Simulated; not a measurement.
Pressure against volume in Li3Hf3Pb

It was reached by relaxing an invented guess, and it needn't be the stable form of this composition.

Level of theory: DFT PBE, scalar-relativistic, plane waves, PAW. Settings of the last relaxation (7-atom cell): 420 eV, 6×6×6 k points, Gaussian smearing of 0.10 eV, no spin polarisation.

```cif
data_structure
_symmetry_space_group_name_H-M 'P6mm'
_symmetry_Int_Tables_number 183
_cell_length_a 5.0794
_cell_length_b 5.0794
_cell_length_c 6.1013
_cell_angle_alpha 90.000
_cell_angle_beta 90.000
_cell_angle_gamma 120.000
_cell_volume 136.32
loop_
_atom_site_label
_atom_site_type_symbol
_atom_site_symmetry_multiplicity
_atom_site_Wyckoff_symbol
_atom_site_fract_x
_atom_site_fract_y
_atom_site_fract_z
_atom_site_occupancy
Li1 Li 3 c 0.50000 0.00000 0.89249 1
Hf1 Hf 2 b 0.33333 0.66667 0.40622 1
Hf2 Hf 1 a 0.00000 0.00000 0.60593 1
Pb1 Pb 1 a 0.00000 0.00000 0.11652 1
```

The cell was set to several volumes, with shape and atoms relaxed at each where symmetry leaves them free. Pressure is positive in compression, and energies count from the lowest row. No row has a gap on its mesh.

| row | V (Å³/atom) | P (GPa) | ΔE (meV/atom) |
| --- | --- | --- | --- |
| 1 | 17.138 | 10.29 | 66.8 |
| 2 | 17.722 | 7.08 | 35.3 |
| 3 | 18.306 | ? | ? |
| 4 | 18.890 | 2.01 | 3.4 |
| 5 | 19.475 | 0.01 | 0.0 |
| 6 | 20.059 | -1.68 | 3.3 |
| 7 | 20.643 | -3.11 | 12.3 |
| 8 | 21.422 | -4.64 | 31.5 |

Question: Find B = −V·ΔP/ΔV from rows 4 and 6 and from rows 1 and 2, and from the two its slope B′ and its value B0 at zero pressure.

Answer: Rows 4 and 6 give −(18.890 + 20.059)/2 × (-1.68 − (2.01))/(20.059 − 18.890) = 61.5 GPa at a mean pressure of 0.16 GPa. Rows 1 and 2 give −(17.138 + 17.722)/2 × (7.08 − (10.29))/(17.722 − 17.138) = 95.8 GPa at a mean pressure of 8.68 GPa. So B′ = (95.8 − 61.5)/(8.68 − (0.16)) = 4.03 and B0 = 61.5 − 4.03 × (0.16) = 60.9 GPa. A third-order Birch–Murnaghan fit to all the energies gives B0 = 61.0 GPa and B′ = 4.4.

Question: Estimate the pressure and energy of row 3.

Answer: From row 5, V0 = 19.475 × (1 + (0.01)/60.9) = 19.478 Å³/atom. Murnaghan's form P = (B0/B′)·[(V0/V)^B′ − 1] gives (60.9/4.03) × [(19.478/18.306)^4.03 − 1] = 4.29 GPa; the computed pressure is 4.35 GPa, so the estimate is off by -0.06 GPa. The work of compression from row 4, with the mean of the two pressures, gives ΔE = 3.4 + (4.29 + 2.01)/2 × (18.890 − 18.306)/160.2 × 1000 = 14.9 meV/atom (1 eV/Å³ = 160.2 GPa); the computed value is 14.7 meV/atom.

Spin–orbit coupling, which can matter for Hf and Pb, is left out. All volumes keep the k mesh of the relaxed cell. A later test with randomly moved atoms came back to the same energy, though modes that don't fit the test's cell weren't probed.

Wall-clock times with 7 atoms in the input, where recorded: PBE fixed-volume relaxation (7 runs), 45 to 58 s each; PBE cell relaxation (2 runs), 52 to 91 s each. They ran on one thread of Intel Xeon 6975P-C (Granite Rapids). Launch command: `dft run input.yaml --threads 1 --pin off --max-ram 2560MiB --backend cpu --events-out ev --progress --plain --runs-dir out`. The times give a sense of scale, and aren't a controlled comparison. The hosts were shared, and the program was a development build.
